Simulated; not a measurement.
Method: DFT PBE, scalar-relativistic, plane waves, PAW. All cells share a 420 eV cutoff and Γ-centred k meshes spaced about 0.3 Å⁻¹ or finer (0.25 for metals, 2π included). No spin polarisation in the final relaxations.

Temperature and zero-point effects are left out. All come from trial cells, and lower structures may exist.

Task: These unrelaxed guesses for Zr5N2 are each relaxed within their symmetry. Order them by the energy at which they end, lowest first.
A.

```
Zr N
1.0
     3.18000    0.00000    0.00000
    -1.59000    2.75396    0.00000
     0.00000    0.00000   12.50000
Zr N
5 2
Direct
  0.00000 0.00000 0.00000
  0.66667 0.33333 0.80000
  0.33333 0.66667 0.20000
  0.33333 0.66667 0.60000
  0.66667 0.33333 0.40000
  0.33333 0.66667 0.90000
  0.66667 0.33333 0.10000
```

B.

```
Zr N
1.0
     1.60000    0.92376   12.33333
    -1.60000    0.92376   12.33333
     0.00000   -1.84752   12.33333
Zr N
5 2
Cartesian
  0.0000 0.0000 22.2000
  0.0000 0.0000 7.4000
  0.0000 0.0000 14.8000
  0.0000 0.0000 29.6000
  0.0000 0.0000 0.0000
  0.0000 0.0000 33.3000
  0.0000 0.0000 3.7000
```

C.

```
Zr N
1.0
     3.18000    0.00000    0.00000
    -1.59000    2.75396    0.00000
     0.00000    0.00000   25.00000
Zr N
10 4
Direct
  0.33333 0.66667 0.45000
  0.66667 0.33333 0.35000
  0.33333 0.66667 0.25000
  0.66667 0.33333 0.15000
  0.33333 0.66667 0.05000
  0.66667 0.33333 0.95000
  0.33333 0.66667 0.85000
  0.66667 0.33333 0.55000
  0.33333 0.66667 0.65000
  0.66667 0.33333 0.75000
  0.00000 0.00000 0.40000
  0.00000 0.00000 0.10000
  0.00000 0.00000 0.90000
  0.00000 0.00000 0.60000
```

Result: C (ends in P6_3/mmc, 0 meV/atom), B (ends in R-3m, 12 meV/atom), A (ends in P-3m1, 27 meV/atom).

For metals, differences of a few meV/atom aren't resolved. A magnetic state wasn't ruled out in cells without spin, among them P6_3/mmc. The P6_3/mmc cell has imaginary phonons, to 17i cm⁻¹ on its k mesh, which in a cell without a gap can be an artefact. Without a clear test, and held by symmetry: R-3m and P-3m1.

Some candidate types were left out of the draw beforehand, so a known form may be missing.

Time and hardware: 6 of the runs behind this (PBE cell relaxation; inputs of 7 to 14 atoms) took 15 s to 3.4 min of wall time each (median 54 s), on one thread of Intel Xeon 6975P-C (Granite Rapids). Launch command: `dft run input.yaml --threads 1 --pin off --max-ram 2560MiB --backend cpu --events-out ev --progress --plain --runs-dir out`. The hosts were shared, so the times are rough. The program was a development build.
